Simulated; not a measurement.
Method: PBEsol, scalar-relativistic; no spin polarisation; PAW, 420 eV, Γ-centred 10×10×10 mesh, 0.05 eV Gaussian smearing; PAW files: the program's generated set soft_2.

A compound XN has these computed properties.

- Space group: P-6m2 (No. 187)
- Conventional cell: a = 3.451 Å, b = 3.451 Å, c = 3.236 Å, α = 90.00°, β = 90.00°, γ = 120.00°
- Volume: 16.69 Å³/atom
- Band gap: zero (metallic)
- Density of states at the Fermi level: 0.51 states/(eV·atom)
- f electrons (orthogonalised atomic orbitals): X 0.70
- Formation energy from the elements (0 K, uncorrected): -1.25 eV/atom
- Bulk modulus (Birch–Murnaghan): 161 GPa
- Pressure derivative B0′: 3.6

Sites: X on 1a, N on 1f.

Task: Which element is X?
A. Th
B. Ra
C. Pa
D. Ac

Result: A. X is Th, so the compound is ThN.

This is a trial structure; measured cells of the compound in the Crystallography Open Database are in space group Fm-3m (rock salt).

No spin–orbit coupling, a notable omission for heavy elements. The cell is a metal with an odd number of electrons, and spin polarisation wasn't tried.

Wall-clock times with 2 atoms in the input, where recorded: PBEsol single point, 12 s; PBEsol fixed-volume relaxation (4 runs), 14 to 15 s each. They ran on 4 threads (processor not recorded). Each time covers all that its run computed. The program was a development build.
